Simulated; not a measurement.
Structures of NbGaC: which is lowest?

Plane-wave DFT with scalar-relativistic PAW potentials, cutoff 420 eV, Γ-centred meshes chosen by cell and gap, Gaussian smearing with energies taken to zero width. Every cell was relaxed (cell and atoms) in a run of its own, within the symmetry of its start. Functional: PBE.

Relaxed structures (starts from databases or built by putting these elements on another compound's sites):
A. P4/nmm, 6 atoms in the computed cell, a = 3.322 Å, c = 7.279 Å; sites (symmetry × multiplicity) Nb 4mm × 2, Ga -4m2 × 2, C 4mm × 2; start: built
B. P4/nmm, 6 atoms in the computed cell, a = 4.125 Å, c = 5.657 Å; sites (symmetry × multiplicity) Nb 4mm × 2, Ga 4mm × 2, C -4m2 × 2; start: built

Q: Rank them by energy. Could pressure change the order?

A:
| structure | group | E − E(lowest) (meV/atom) | V (Å³/atom) | gap on mesh (eV) |
| --- | --- | --- | --- | --- |
| A | P4/nmm | 0.0 | 13.39 | 0.00 |
| B | P4/nmm | 40 | 16.04 | 0.00 |

A is lowest, 40 meV/atom under B. The lowest is also the densest of these, so pressure wouldn't bring one of the others in at first order. Other structures may lie lower than all of these, and vibrations aren't counted.

Timing: of two timed runs behind this (PBE cell relaxation; inputs of 6 atoms), the shorter took 1.8 min of wall time and the longer 1.9 min, on one thread of Arm Neoverse V2. Launch command: `dft run input.yaml --threads 1 --pin off --max-ram 2560MiB --backend cpu --events-out ev --progress --plain --runs-dir out`. The hosts were shared with other jobs. The program was a development build.
